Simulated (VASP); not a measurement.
Slab: ZrO2, a slab with vacuum.

```xyz
3
Lattice="3.1309 0.0000 0.0000 -1.5654 2.7114 0.0000 0.0000 0.0000 29.6913" Properties=species:S:1:pos:R:3 pbc="T T T"
Zr    0.0000    1.8076    9.0000
O     1.5654    0.9038   10.1559
O     1.5654    0.9038    7.8441
```

The cell was built by a generator and needn't be a form met in nature.

Program: VASP 6.6.1. Alike in all runs: task single point; no spin polarisation; cell as given; cutoff (eV) 520; smearing gaussian 0.01 eV.

Problem. Order these runs on this cell by their band gap on the k mesh, lowest first.
A. level HSE06; potentials or basis VASP PAW PBE potentials, release 64 (Zr_sv, O); k mesh 6 × 6 × 1; exchange at q = 0 truncated; grid for exact exchange (PRECFOCK) Normal; screening parameter 0.2079 1/A
B. level r2SCAN; potentials or basis VASP PAW PBE potentials, release 64 (Zr_sv, O); k mesh 12 × 12 × 1
C. level LDA; potentials or basis VASP PAW LDA potentials, release 64 (Zr_sv, O); k mesh 12 × 12 × 1

Solution. C (1.60 eV), B (2.13 eV), A (3.15 eV).

A k mesh can miss the band edges.

Runs at the PBE level aren't shown here.

Wall time of the runs with 3 atoms in the input: LDA single point, 2 min; r2SCAN single point, 4.4 min; HSE06 single point, 33 min. They ran on one MPI rank of Intel Xeon 6975P-C (Granite Rapids). The times give a sense of scale, and aren't a controlled comparison. The hosts were shared with other jobs, which can slow a run.
